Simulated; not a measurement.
The elements of this relaxed trial crystal are hidden behind letters.

```
lattice vectors (Å)
  -3.7218    3.7218    3.7218
   3.7218   -3.7218    3.7218
   3.7218    3.7218   -3.7218
fractional positions
X 0.5000 0.0000 0.3341
X 0.0000 0.3341 0.5000
X 0.5000 0.0000 0.8341
X 0.3341 0.5000 0.0000
X 0.8341 0.5000 0.0000
X 0.0000 0.8341 0.5000
X 0.6659 0.6659 0.6659
X 0.1659 0.1659 0.1659
Z 0.3750 0.2500 0.6250
Z 0.6250 0.3750 0.2500
Z 0.7500 0.8750 0.1250
Z 0.1250 0.7500 0.8750
Z 0.2500 0.6250 0.3750
Z 0.8750 0.1250 0.7500
```

Theory: DFT PBE, scalar-relativistic, plane waves, PAW. Plane waves to 420 eV, a 6×6×6 mesh through Γ for the 14-atom cell and 0.10 eV Gaussian smearing; no spin polarisation.

* Space group: I-43d (No. 220)
* Conventional cell: a = 7.444 Å
* Volume per atom: 14.73 Å³
* Density: 6.45 g/cm³
* Energy over the elements: +0.03 eV/atom
* Gap on the 6×6×6 mesh of the 14-atom cell: 0 eV (a metal)

Energies are uncorrected and count from the elements' standard states at the same level.

Q: X is a p-block element of period 3 and Z is a d-block element of period 5. Which elements are they?

A: X = Si, Z = Mo, so the formula is Si4Mo3. Density times volume gives a mean mass of 6.45 × 14.73/1.6605 = 57.2 u per atom, and this set has 57.2 u. Si is surrounded by 6 Mo at 2.57–2.58 Å and 3 Si at 2.78 Å; Mo is surrounded by 8 Si at 2.57–2.58 Å. Other sets within the hints have nearly the same mass, so mass alone doesn't settle it; this one was computed.

Symmetry constrained the relaxation, so the result can be a saddle point. Another cell of the same search, in I4/mmm, lies 0.47 eV/atom lower, so this cell isn't the stable form at this level.

Wall times, where recorded: PBE single point (14 atoms), 34 s; PBE cell relaxation (3 runs, 7 to 14 atoms), 19 s to 3 min each. They ran on one thread of Intel Xeon 6975P-C (Granite Rapids). Launch command: `dft run input.yaml --threads 1 --pin off --max-ram 2560MiB --backend cpu --events-out ev --progress --plain --runs-dir out`. Each time covers all that its run computed. The hosts were shared, so the times are rough. The program was a development build.
